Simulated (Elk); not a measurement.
**Eigenvalues along a path: Si (fcc type)**

```
cell (Å)
  0.0000 2.0328 2.0328
  2.0328 0.0000 2.0328
  2.0328 2.0328 0.0000
atom  nuclear charge  fractional position
  1  14.00  0.0000 0.0000 0.0000
```

The cell is a prototype at a set volume, not relaxed; it needn't be the stable phase.

Computed with Elk 11.2.3 (with local patches); functional PBE, scalar-relativistic. Settings: a Γ-centred 16×16×16 k mesh, Fermi–Dirac smearing of 0.054 eV, R·Kmax = 7.5, lmax = 8, sphere radii Si 2.51 bohr, no spin polarisation. Methods: all-electron APW+lo with Dirac cores.

This run: fcc structure.

Elk's basis wasn't converged run by run.

Path points, in fractions of the reciprocal vectors: Γ (0.000, 0.000, 0.000), X (0.500, 0.000, 0.500), U (0.625, 0.250, 0.625), K (0.375, 0.375, 0.750), L (0.500, 0.500, 0.500), W (0.500, 0.250, 0.750). The distance column jumps between branches of the path. Levels in eV from the Fermi level; bands 1 to 5, counted from the lowest band of the run. The gap is zero.

```
# k(1/Å) point b1 b2 b3 b4 b5
0.000 Γ -13.12 9.50 9.50 9.50 11.37
0.221 - -12.94 8.27 8.27 9.04 10.51
0.442 - -12.41 6.67 6.67 7.83 8.93
0.662 - -11.53 5.30 5.30 6.00 7.44
0.883 - -10.29 3.49 4.21 4.21 6.23
1.104 - -8.72 0.67 3.43 3.43 5.35
1.325 - -6.81 -2.07 2.95 2.95 4.82
1.545 X -4.65 -4.52 2.80 2.80 4.64
1.728 - -4.54 -4.42 1.14 2.90 5.34
1.910 - -4.19 -4.16 -1.05 3.22 5.81
2.092 U -4.19 -3.61 -2.60 3.74 6.42
3.038 K -4.19 -3.61 -2.60 3.74 6.42
3.243 - -5.84 -2.69 -2.23 4.57 7.37
3.448 - -7.70 -1.48 -1.10 5.63 8.58
3.653 - -9.33 0.01 0.34 6.87 10.04
3.858 - -10.69 1.77 2.04 8.15 11.66
4.063 - -11.75 3.78 3.95 9.14 12.74
4.268 - -12.51 5.98 6.01 9.51 11.98
4.473 - -12.97 8.10 8.18 9.53 11.52
4.677 Γ -13.12 9.50 9.50 9.50 11.37
4.901 - -12.94 7.41 9.00 9.00 12.05
5.124 - -12.40 4.28 8.28 8.28 12.13
5.347 - -11.50 1.18 7.75 7.75 11.95
5.570 - -10.24 -1.69 7.46 7.46 11.49
5.793 - -8.67 -4.25 7.35 7.35 10.71
6.016 L -7.23 -6.03 7.33 7.33 10.42
6.198 - -7.11 -5.91 6.14 6.70 10.22
6.380 - -6.75 -5.57 4.13 5.12 10.25
6.562 - -6.15 -5.00 2.12 3.26 10.65
6.744 - -5.33 -4.22 0.25 1.46 11.32
6.927 - -4.30 -3.28 -1.42 -0.12 12.18
7.109 W -3.35 -2.58 -2.58 -1.03 12.87
7.302 - -3.62 -3.49 -1.42 -0.52 11.14
7.495 - -4.13 -4.08 -0.02 0.62 8.48
7.688 - -4.52 -4.41 1.57 1.97 6.12
7.881 X -4.65 -4.52 2.80 2.80 4.64
```

Cost: the Elk run behind this took 8 s of wall time on one thread of Arm Neoverse V1. The command was `OMP_NUM_THREADS=1 elk`. The host was shared with other jobs, which can slow a run.
